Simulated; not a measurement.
## SnS: the effect of exact exchange

SnS:

```xyz
2
Lattice="3.6632 0.0000 0.0000 0.0000 3.6632 0.0000 0.0000 0.0000 3.6632" Properties=species:S:1:pos:R:3 pbc="T T T"
Sn    0.0000    0.0000    0.0000
S     1.8316    1.8316    1.8316
```

The cell was built by a generator and needn't be a form met in nature.

Alike in all runs:

```yaml
Program: an electronic-structure code
Task: single point
Functional: HSE06 form with a typed share of exact exchange
Potentials_or_basis: built-in PAW
Cutoff: "420 eV (not typed: the program's choice for these potentials)"
k_mesh: 4 × 4 × 4
Occupations: fermi-dirac, width 0.05 eV
Spin: no spin polarisation
```

```tsv
exact exchange	pressure (GPa)
0.05	-4.8
0.1	-5.1
0.15	-5.5
0.2	-5.8
0.25	-6.2
0.3	-6.5
0.4	?
0.5	-7.7
```

Task: What does the run with exact exchange 0.4 give?

Result: Pressure -7.1 GPa.

Worked out: A straight line through the other rows of the pressure, of slope -6.51 GPa per unit of exact exchange, gives -7.1 GPa, against the run's -7.1.

Caveats: all runs use coarse meshes; the PAW data sets come from PBE, with cores solved anew for the run's functional, which leaves a small shift of forces and pressure; the thresholds are loose for stress.

Cost: 8 timed runs behind this (inputs of 2 atoms) took 9.9 to 18 s of wall time each (median 16 s), on 2 threads of Arm Neoverse V1 or Intel Xeon Platinum 8259CL (Skylake/Cascade Lake). The hosts were shared, so the times are rough. The program was a development build.
